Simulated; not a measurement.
## CdO: elastic constants from stress and strain

```xyz
2
Lattice="0.0000 2.5671 2.5671 2.5671 0.0000 2.5671 2.5671 2.5671 0.0000" Properties=species:S:1:pos:R:3 pbc="T T T"
Cd    0.0000    0.0000    0.0000
O     1.2835    1.2835    1.2835
```

Atoms are numbered in the order listed.

The cell was built from the zincblende type and relaxed in the same program, and has space group F-43m; it needn't be a known or the stable phase.

These are results of DFT, PBE, all-electron LAPW, scalar-relativistic, not measurements.

The runs use a Γ-centred 13×13×13 k mesh, Fermi–Dirac smearing of 0.05 eV, basis error target 0.5 meV/atom, no spin polarisation.

The unstrained cell is at 0.08 GPa. Large strains and very small stresses are left out. Each strain is applied once, with fractional coordinates held (clamped ions), and σ below is the change of stress, positive in tension. One finite strain gives stress–strain coefficients at this pressure with an error of the order of the strain times third-order constants, a few per cent for each per cent of strain. In a metal the k mesh adds noise of tens of per cent to soft shears.

Q: With z strained by -1.5 % at fixed volume, the run gives σzz − σxx = -0.34 GPa and εzz − εxx = -0.0226. Which stiffness follows?

A: C11 − C12 = (σzz − σxx)/(εzz − εxx) = 15 GPa.

Q: Estimate the stiffness probed by this change, and the stress that it gives: x and y strained by -2 %, z held.

A: σxx = -4.17 GPa, σzz = -3.95 GPa and εxx = εyy = -0.0200, so C12 = σzz/(2εxx) = 99 GPa and C11 + C12 = σxx/εxx = 208 GPa.

Q: What do those two numbers (x and y strained by -2 %, z held) give for C11, and is the cell stable to tetragonal shear?

A: C11 = 208 − 99 = 109 GPa and C11 − C12 = 10 GPa: too near zero for one strain to settle the sign.

Q: Scaling the volume by 0.9750 and 1.0250 gives 2.57 GPa and -2.09 GPa. Combine this with the best C11 − C12 to estimate C11 and C12.

A: B = −ΔP/Δln V = 93.1 GPa = (C11 + 2 C12)/3; with C11 − C12 = 14.9 GPa, C11 = B + (2/3)(C11 − C12) = 103 GPa and C12 = B − (C11 − C12)/3 = 88 GPa.

Timing: 5 timed runs behind this (inputs of 2 atoms) took 35 to 97 s of wall time each (median 50 s), on one thread of Arm Neoverse V1 or Arm Neoverse V2. Launch command: `dft run input.yaml --threads 1 --pin off --max-ram 2048MiB --backend cpu --events-out ev --progress --plain --runs-dir out`. The hosts were shared, and the program was a development build.
